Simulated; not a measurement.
Level of theory: DFT PBE, scalar-relativistic, plane waves, PAW. All cells share a 420 eV cutoff and Γ-centred k meshes spaced at most about 0.3 Å⁻¹ (about 0.25 or finer for metals, 2π included). No spin polarisation.

These are static total energies at zero pressure.

Question: Order these relaxed structures of CsGe₃Cl by energy, lowest first, with the energy over the lowest of them.
A.

```
CELL_PARAMETERS angstrom
5.34488 0.00000 0.00000
0.00000 5.34488 0.00000
0.00000 0.00000 5.34488
ATOMIC_POSITIONS crystal
Cs 0.00000 0.00000 0.00000
Ge 0.00000 0.50000 0.50000
Ge 0.50000 0.00000 0.50000
Ge 0.50000 0.50000 0.00000
Cl 0.50000 0.50000 0.50000
```

B.

```
CELL_PARAMETERS angstrom
3.93974 0.00000 0.00000
0.00000 3.93974 0.00000
0.00000 0.00000 9.43351
ATOMIC_POSITIONS crystal
Cs 0.50000 0.50000 0.41451
Ge 0.50000 0.00000 0.79404
Ge 0.50000 0.50000 0.99956
Ge 0.00000 0.50000 0.79404
Cl 0.00000 0.00000 0.22637
```

Answer: B (0 meV/atom), A (905 meV/atom). Forms: B P4mm; A antiperovskite type, Pm-3m. Counting Cs or Ge atoms around Cl (for each partner element, those within 1.25 times its shortest distance or 1.15 times the sum of covalent radii, where it is the nearest in units of that sum or under 1.3; the shortest distance is added where it exceeds 1.18 times the sum of covalent radii): B has Cl 4; A has Cl 6 from 2.7 Å. Both come from invented guesses.

Cells relaxed within their symmetry can be saddle points. Some candidate types were left out of the draw beforehand, so a known form may be missing.
